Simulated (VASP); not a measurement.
# VASP inputs for MgSe (strained rocksalt)

INCAR

```
LWAVE = .FALSE.
NBANDS = 11
ISIF = 2
SIGMA = 0.02
LREAL = .FALSE.
NELM = 120
IBRION = -1
NSW = 0
EDIFF = 1E-7
ENCUT = 520
LCHARG = .FALSE.
ISMEAR = -1
LASPH = .TRUE.
GGA = PE
PREC = Accurate
```

KPOINTS

```
KPOINTS created by Atomic Simulation Environment
0
Gamma
8 8 8
0 0 0
```

KPOINTS_OPT

```
special points
6
Reciprocal
0.0000000000 0.0000000000 0.0000000000 1
0.5000000000 0.0000000000 0.5000000000 1
0.6250000000 0.2500000000 0.6250000000 1
0.3750000000 0.3750000000 0.7500000000 1
0.5000000000 0.5000000000 0.5000000000 1
0.5000000000 0.2500000000 0.7500000000 1
```

POSCAR

```
Mg Se
 1.0000000000000000
     0.0000000000000000    2.8678839331999999    2.7362693762000001
     2.8678839331999999    0.0000000000000000    2.7362693762000001
     2.8678839331999999    2.8678839331999999    0.0000000000000000
 Mg  Se
   1   1
Cartesian
  0.0000000000000000  0.0000000000000000  0.0000000000000000
  2.8678839331999999  2.8678839331999999  2.7362693762000001
```

VASP ran with the recommended PBE PAW datasets (8 valence electrons in the cell).

Q: What does this run give?

A: gap between bands v and c 1.45 eV; least direct gap 1.87 eV; pressure -3.8 GPa.

Band v is the last that the valence electrons fill when counted band by band, and c is the next. Levels in eV from the top of v:

```tsv
point	v−1	v	c	c+1
Γ	0.00	0.00	1.87	7.23
X	-1.76	-1.36	1.61	4.22
K	-2.97	-1.42	2.65	5.89
L	-0.61	-0.50	3.60	5.67
W	-2.99	-2.22	3.90	6.42
```

Time and hardware: the PBE single point behind this (2 atoms in its input) took 13 s (wall time) on one MPI rank of Intel Xeon 6975P-C. Command: `mpirun -np 1 vasp_std`. The host was shared with other jobs.
